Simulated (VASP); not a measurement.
VASP 6.6.1, PBE single-point calculation, Mg$_{2}$Ge (strained antifluorite)

INCAR

```
LREAL = .FALSE.
SIGMA = 0.02
PREC = Accurate
NSW = 0
ISMEAR = -1
NBANDS = 16
EDIFF = 1E-7
ENCUT = 520
LWAVE = .FALSE.
IBRION = -1
LASPH = .TRUE.
NELM = 120
GGA = PE
LCHARG = .FALSE.
ISIF = 2
```

KPOINTS

```
KPOINTS created by Atomic Simulation Environment
0
Gamma
8 8 8
0 0 0
```

KPOINTS_OPT

```
special points
7
Reciprocal
0.0000000000 0.0000000000 0.0000000000 1
0.5000000000 0.0000000000 0.5000000000 1
0.6250000000 0.2500000000 0.6250000000 1
0.3750000000 0.3750000000 0.7500000000 1
0.5000000000 0.5000000000 0.5000000000 1
0.5000000000 0.2500000000 0.7500000000 1
0.5000000000 0.5000000000 0.0000000000 1
```

POSCAR

```
Ge Mg
 1.0000000000000000
     0.0000000000000000    3.1831012374999998    3.1512702252000002
     3.1831012374999998    0.0000000000000000    3.1512702252000002
     3.1831012374999998    3.1831012374999998    0.0000000000000000
 Ge  Mg
   1   2
Cartesian
  0.0000000000000000  0.0000000000000000  0.0000000000000000
  1.5915506187499997  1.5915506187499997  1.5756351126000001
  4.7746518562499984  4.7746518562499984  4.7269053377999999
```

VASP ran with the recommended PBE PAW datasets (18 valence electrons in the cell).

Command

```
mpirun -np 1 vasp_std
```

From OUTCAR

```
k-points           NKPTS =     59   k-points in BZ     NKDIM =     59   number of bands    NBANDS=     16

   NELECT =      18.0000    total number of electrons

   dimension x,y,z NGX =    36 NGY =   36 NGZ =   36
   dimension x,y,z NGXF=    72 NGYF=   72 NGZF=   72

  energy-cutoff  :      520.00
  volume of cell :       63.86
      direct lattice vectors                 reciprocal lattice vectors
     0.000000000  3.183101237  3.151270225    -0.157079515  0.157079515  0.158666177
     3.183101237  0.000000000  3.151270225     0.157079515 -0.157079515  0.158666177
     3.183101237  3.183101237  0.000000000     0.157079515  0.157079515 -0.158666177

 k-points in reciprocal lattice and weights: KPOINTS created by Atomic Simulation Env
   0.00000000  0.00000000  0.00000000       0.002
   0.12500000  0.00000000  0.00000000       0.016
   0.25000000  0.00000000  0.00000000       0.016
   0.37500000  0.00000000  0.00000000       0.016
   0.50000000  0.00000000  0.00000000       0.008
   0.12500000  0.12500000  0.00000000       0.004
   0.25000000  0.12500000  0.00000000       0.016
   0.37500000  0.12500000  0.00000000       0.016
   ...

 E-fermi :   3.7034

 k-point     1 :       0.0000    0.0000    0.0000
  band No.  band energies     occupation
      1     -20.0482      2.00000
      2     -20.0465      2.00000
      3     -20.0465      2.00000
      4     -20.0292      2.00000
      5     -20.0272      2.00000
      6      -6.1874      2.00000
      7       3.6229      1.96490
      8       3.6229      1.96489
      9       3.6680      1.70950
     10       4.7820      0.00000
     11       6.4588      0.00000
     12       6.5183      0.00000
     13       6.5183      0.00000
     14       9.7132      0.00000
     15       9.8429      0.00000
     16       9.9528      0.00000

 k-point     2 :       0.1250    0.0000    0.0000
  band No.  band energies     occupation
      1     -20.0481      2.00000
      2     -20.0464      2.00000
      3     -20.0463      2.00000
      4     -20.0292      2.00000
      5     -20.0271      2.00000
      6      -6.0553      2.00000
      7       2.2946      2.00000
      8       3.4607      1.99999
      9       3.4981      1.99993
     10       5.3663      0.00000
     11       6.7579      0.00000
     12       6.7945      0.00000
     13       7.0039      0.00000
     14       8.9291      0.00000
     15       9.0286      0.00000
     16      10.2316      0.00000

 k-point     3 :       0.2500    0.0000    0.0000
  band No.  band energies     occupation
      1     -20.0479      2.00000
      2     -20.0462      2.00000
      3     -20.0459      2.00000
      4     -20.0291      2.00000
      5     -20.0271      2.00000
      6      -5.6852      2.00000
      7       0.6146      2.00000
      8       3.1631      2.00000
      9       3.2150      2.00000
     10       5.1161      0.00000
     11       6.9111      0.00000
     12       6.9483      0.00000
     13       8.5063      0.00000
     14       8.9499      0.00000
     15       8.9581      0.00000
     16       9.6397      0.00000

 k-point     4 :       0.3750    0.0000    0.0000
  band No.  band energies     occupation
      1     -20.0476      2.00000
      2     -20.0459      2.00000
      3     -20.0455      2.00000
      4     -20.0290      2.00000
      5     -20.0270      2.00000
      6      -5.1947      2.00000
      7      -0.7130      2.00000
      8       2.9402      2.00000
      9       3.0049      2.00000
     10       4.8243      0.00000
     11       6.5519      0.00000
     12       6.6197      0.00000
     13       8.6912      0.00000
     14      10.1996      0.00000
     15      10.2779      0.00000
     16      10.7723      0.00000

 k-point     5 :       0.5000    0.0000    0.0000
  band No.  band energies     occupation
      1     -20.0476      2.00000
      2     -20.0458      2.00000
      3     -20.0453      2.00000
      4     -20.0289      2.00000
      5     -20.0270      2.00000
      6      -4.9229      2.00000
      7      -1.2700      2.00000
      8       2.8617      2.00000
      9       2.9314      2.00000
     10       4.7194      0.00000
     11       6.3856      0.00000
     12       6.4557      0.00000
     13       8.5209      0.00000
     14      11.7127      0.00000
     15      11.8392      0.00000
     16      12.1716      0.00000

 k-point     6 :       0.1250    0.1250    0.0000
  band No.  band energies     occupation
      1     -20.0484      2.00000
      2     -20.0462      2.00000
      3     -20.0462      2.00000
      4     -20.0290      2.00000
      5     -20.0273      2.00000
      6      -6.0090      2.00000
      7       2.4116      2.00000
      8       3.1000      2.00000
      9       3.1000      2.00000
     10       5.8859      0.00000
     11       6.0649      0.00000
     12       7.3118      0.00000
     13       7.3118      0.00000
     14       8.1377      0.00000
     15       9.9348      0.00000
     16      10.9030      0.00000

 k-point     7 :       0.2500    0.1250    0.0000
  band No.  band energies     occupation
      1     -20.0484      2.00000
      2     -20.0458      2.00000
      3     -20.0457      2.00000
      4     -20.0289      2.00000
      5     -20.0273      2.00000
      6      -5.7150      2.00000
      7       1.1051      2.00000
      8       2.7368      2.00000
      9       2.7925      2.00000
     10       5.7092      0.00000
     11       6.4334      0.00000
     12       7.1415      0.00000
     13       7.7551      0.00000
     14       9.0275      0.00000
     15       9.8644      0.00000
     16      10.6405      0.00000

 k-point     8 :       0.3750    0.1250    0.0000
  band No.  band energies     occupation
      1     -20.0482      2.00000
      2     -20.0456      2.00000
      3     -20.0453      2.00000
      4     -20.0288      2.00000
      5     -20.0273      2.00000
      6      -5.2525      2.00000
      7      -0.2580      2.00000
      8       2.3652      2.00000
      9       2.5467      2.00000
     10       5.3982      0.00000
     11       6.6265      0.00000
     12       7.4064      0.00000
     13       7.6231      0.00000
     14       9.9525      0.00000
     15      10.9203      0.00000
     16      11.0707      0.00000

 k-point     9 :       0.5000    0.1250    0.0000
  band No.  band energies     occupation
      1     -20.0478      2.00000
      2     -20.0456      2.00000
      3     -20.0451      2.00000
      4     -20.0288      2.00000
      5     -20.0271      2.00000
      6      -4.8716      2.00000
      7      -1.0748      2.00000
      8       2.0235      2.00000
      9       2.5754      2.00000
     10       5.2619      0.00000
     11       6.4138      0.00000
     12       6.9879      0.00000
     13       9.0745      0.00000
     14       9.9946      0.00000
     15      11.7593      0.00000
     16      12.1463      0.00000

 k-point    10 :      -0.3750    0.1250    0.0000
  band No.  band energies     occupation
      1     -20.0475      2.00000
      2     -20.0458      2.00000
      3     -20.0453      2.00000
      4     -20.0290      2.00000
      5     -20.0270      2.00000
      6      -4.9702      2.00000
      7      -0.8817      2.00000
      8       1.8814      2.00000
      9       2.8081      2.00000
     10       5.4005      0.00000
     11       6.4747      0.00000
     12       6.8392      0.00000
     13       9.3079      0.00000
     14       9.8756      0.00000
     15      10.6886      0.00000
     16      11.5701      0.00000

 k-point    11 :      -0.2500    0.1250    0.0000
  band No.  band energies     occupation
      1     -20.0474      2.00000
      2     -20.0462      2.00000
      3     -20.0457      2.00000
      4     -20.0291      2.00000
      5     -20.0270      2.00000
      6      -5.4256      2.00000
      7       0.1709      2.00000
      8       2.0094      2.00000
      9       3.1729      2.00000
     10       5.7174      0.00000
     11       6.8414      0.00000
     12       6.9909      0.00000
     13       8.1695      0.00000
     14       8.3427      0.00000
     15      10.6173      0.00000
     16      11.1791      0.00000

 k-point    12 :      -0.1250    0.1250    0.0000
  band No.  band energies     occupation
      1     -20.0477      2.00000
      2     -20.0465      2.00000
      3     -20.0461      2.00000
      4     -20.0292      2.00000
      5     -20.0270      2.00000
      6      -5.8447      2.00000
      7       1.4591      2.00000
      8       2.5669      2.00000
      9       3.4899      1.99995
     10       5.8772      0.00000
     11       6.8287      0.00000
     12       6.9134      0.00000
     13       7.5590      0.00000
     14       8.0016      0.00000
     15       9.4894      0.00000
     16      11.1175      0.00000

 ...

  Total        0.5822416      0.5822416      0.9439565      0.0000000      0.0000000     -0.0000000
  in kB       14.6082185     14.6082185     23.6835079      0.0000000      0.0000000     -0.0000000
  external PRESSURE =      17.6333150 kB  Pullay stress =       0.0000000 kB

 POSITION                                       TOTAL-FORCE (eV/Angst)
 -----------------------------------------------------------------------------------
      0.00000      0.00000      0.00000         0.000000     -0.000000     -0.000000
      1.59155      1.59155      1.57564        -0.000000     -0.000000     -0.000000
      4.77465      4.77465      4.72691         0.000000      0.000000      0.000000
 -----------------------------------------------------------------------------------
    total drift:                               -0.000000      0.000000      0.000000

  FREE ENERGIE OF THE ION-ELECTRON SYSTEM (eV)
  ---------------------------------------------------
  free  energy   TOTEN  =        -8.3449359302 eV

  energy  without entropy=       -8.3448411906  energy(sigma->0) =       -8.34488856
```

```json
{"gap between bands v and c": "0.07 eV", "least direct gap": "1.11 eV", "pressure": "1.8 GPa"}
```

Band v is the last that the valence electrons fill when counted band by band, and c is the next.

The run took about 54 s on one core of a shared host (Intel Xeon Platinum 8488C) and held 0.26 GiB at most.
